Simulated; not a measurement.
BaO, CsCl type (r2SCAN geometry), in the program:

```cif
data_structure
_symmetry_space_group_name_H-M 'P 1'
_symmetry_Int_Tables_number 1
_cell_length_a 3.3189
_cell_length_b 3.3189
_cell_length_c 3.3189
_cell_angle_alpha 90.000
_cell_angle_beta 90.000
_cell_angle_gamma 90.000
_cell_volume 36.56
loop_
_atom_site_label
_atom_site_type_symbol
_atom_site_fract_x
_atom_site_fract_y
_atom_site_fract_z
_atom_site_occupancy
Ba1 Ba 0.00000 0.00000 0.00000 1
O1 O 0.50000 0.50000 0.50000 1
```

G0W0@PBE with 200 empty bands, a screening cutoff of 180 eV and a 6×6×6 mesh (PAW, contour deformation) gives 2.971 eV over the mesh points, from a PBE gap of 1.858 eV; it sums over 208 bands with 203 plane waves in the screening and a wave cutoff of 420 eV. No extrapolation in bands, cutoff or mesh was made for G0W0. The cell comes from a prototype generator: it can be a known phase or a hypothetical one. Spin polarisation is off.

(1) Estimate the gap with empty bands 83, screening cutoff 100 eV.

(2) Estimate the gap with frequency model Godby-Needs pole.

Answers

(1) 2.831 eV (-0.140 eV), from a Kohn-Sham gap of 1.858 eV.

(2) 2.899 eV (-0.072 eV), from a Kohn-Sham gap of 1.858 eV.

The runs are scalar-relativistic, without spin-orbit coupling.

Timing: 3 timed runs behind this (inputs of 2 atoms) needed 17 to 42 s of wall time each, on one NVIDIA H100 GPU, with 2 threads of AMD EPYC 7R13 (Zen 3). The hosts were shared with other jobs. The program was a development build.
